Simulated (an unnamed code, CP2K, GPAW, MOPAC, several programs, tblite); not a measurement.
What each method gives for AlBAs2 (ordering on zincblende)

An ordered 4-atom cell of AlBAs2 on the zincblende lattice (R3m), relaxed with r2SCAN in the unnamed code, was computed with several methods. The symmetry is R3m (No. 160, trigonal); a = 3.694 Å, c = 18.573 Å in the conventional setting, 18.29 Å³ an atom. B is surrounded by 4 As at 2.07–2.23 Å; Al is surrounded by 4 As at 2.35–2.46 Å; As is surrounded by 3 B at 2.23 Å and 1 Al at 2.46 Å; As is surrounded by 1 B at 2.07 Å and 3 Al at 2.35 Å. Computed, not measured; no magnetism was allowed, and whether the structure is a known phase isn't checked.

```cif
data_structure
_symmetry_space_group_name_H-M 'R3m:H'
_symmetry_Int_Tables_number 160
_cell_length_a 3.6943
_cell_length_b 3.6943
_cell_length_c 18.5730
_cell_angle_alpha 90.000
_cell_angle_beta 90.000
_cell_angle_gamma 120.000
_cell_volume 219.53
loop_
_atom_site_label
_atom_site_type_symbol
_atom_site_symmetry_multiplicity
_atom_site_Wyckoff_symbol
_atom_site_fract_x
_atom_site_fract_y
_atom_site_fract_z
_atom_site_occupancy
B1 B 3 a 0.66667 0.33333 0.33119 1
Al1 Al 3 a 0.33333 0.66667 0.16596 1
As1 As 3 a 0.33333 0.66667 0.03336 1
As2 As 3 a 0.66667 0.33333 0.21949 1
```

Gaps and times are for a single point on this cell; volume and bulk modulus come from each method's own relaxation or energy curve at fixed shape, which is too stiff where a cell has free coordinates or axes. Times are rough, from shared hosts (Arm Neoverse V1), and each method has its own mesh and cell size. A dagger marks a closed or tiny gap in a crystal that DFT finds insulating: a failure of the method or a wrong SCF state. A double dagger marks a value from a curve with shape and coordinates held. PM7 (MOPAC), GFN1-xTB (tblite), GFN2-xTB (tblite) treat a cluster of cells at its zone centre, which samples few k points: where these miss a band edge, the gap comes out too large for that reason alone. Gaps from k meshes are read at a limited set of points (mesh, symmetry points, PBE's band edges), so each method's own least gap may be somewhat smaller. xTB and the PM methods were fitted mostly to molecules, and can miss a solid's gap by electronvolts. Minimal bases can be far off for gaps. GLLB-SC's gap includes the derivative discontinuity. d marks a direct gap, i an indirect one (no mark: not told apart), a dash a value that wasn't computed or didn't pass its checks.

```
                              method              kind  gap (eV)  own volume (Å³/atom)  bulk modulus (GPa)  atoms computed  processor time
light PBE (260 eV and a coarse mesh)  light plane-wave    0.56 i                     –                   –               4           2.1 s
                   GFN1-xTB (tblite)     tight binding     0.00†                     –                   –             108
                                 PBE         semilocal    0.56 i                 18.65                 88‡               4            14 s
                   GFN2-xTB (tblite)     tight binding      1.41                19.58‡                 74‡             108
              PBE/single zeta (GPAW)       small basis    0.77 d                     –                   –               4
                      PBE/SZV (CP2K)       small basis    1.51 d                19.49‡                 86‡               4
                              r2SCAN         semilocal    0.83 i                 18.29                 97‡               4            28 s
                     PBE/DZVP (CP2K)       small basis    0.58 i                18.82‡                 87‡               4
                      GLLB-SC (GPAW)   model potential      0.96                     –                   –               4
                         PM7 (MOPAC)    semi-empirical      5.39                     –                   –             108
```

Against r2SCAN (0.83 eV) and with closed or daggered gaps left aside, the nearest gap at the points sampled is that of PBE/single zeta (GPAW) (-0.06 eV) and the farthest that of PM7 (MOPAC) (+4.56 eV). r2SCAN is only a yardstick of convenience: semilocal gaps usually lie below measured ones, which GLLB-SC and hybrids aim to mend.

Volumes against r2SCAN's: PBE +1.9 %.

The runs are scalar-relativistic, without spin-orbit coupling.
